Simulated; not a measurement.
Is this MgZn2O3 structure stable?

The cell was found from a structure generator's guess, not taken from experiment.

All numbers below come from DFT PBE, scalar-relativistic, plane waves, PAW. Cutoff 420 eV, Γ-centred 12×12×4 mesh (6-atom cell), Gaussian smearing of 0.02 eV, no spin polarisation.

```cif
data_structure
_symmetry_space_group_name_H-M 'P3m1'
_symmetry_Int_Tables_number 156
_cell_length_a 3.2676
_cell_length_b 3.2676
_cell_length_c 7.9645
_cell_angle_alpha 90.000
_cell_angle_beta 90.000
_cell_angle_gamma 120.000
_cell_volume 73.65
loop_
_atom_site_label
_atom_site_type_symbol
_atom_site_symmetry_multiplicity
_atom_site_Wyckoff_symbol
_atom_site_fract_x
_atom_site_fract_y
_atom_site_fract_z
_atom_site_occupancy
Mg1 Mg 1 b 0.33333 0.66667 0.33044 1
Zn1 Zn 1 a 0.00000 0.00000 0.00186 1
Zn2 Zn 1 c 0.66667 0.33333 0.66660 1
O1 O 1 a 0.00000 0.00000 0.25268 1
O2 O 1 c 0.66667 0.33333 0.91747 1
O3 O 1 b 0.33333 0.66667 0.58094 1
```

Formation energies are uncorrected and refer to the elements' standard structures at the same level (O₂ as a molecule).

**Question.** These tests were run: energy against the elements; random kick, then relaxation without symmetry; phonons on a 3×3×1 q mesh; elastic tensor. What do they show?

**Answer.**

```json
{"test": "energy against the elements", "result": "−1.813 eV/atom"}
{"test": "random kick, then relaxation without symmetry", "result": "returns"}
{"test": "phonons on a 3×3×1 q mesh", "result": "no imaginary mode on the mesh"}
{"test": "elastic tensor", "result": "least eigenvalue 21 GPa"}
```

It fails none of these tests. Whether a mixture of other phases lies lower isn't tested here.

The kick test ran on a coarse mesh. The run for the phonons used a 12×12×4 k mesh. The run for the elastic tensor used a 12×12×4 k mesh.

Wall times, where recorded: PBE single point (6 atoms), 0.9 s; PBE cell relaxation (6 atoms), 8.9 s; PBE elastic-constant run (6 atoms), 10 min; PBE phonon run, 13 min. They ran on 4 threads of Arm Neoverse V2. Launch command: `dft run input.yaml --threads 4 --pin off --max-ram 8192MiB --backend cpu --events-out ev --progress --plain --runs-dir out`. Each time covers all that its run computed. The hosts were shared, and the program was a development build.
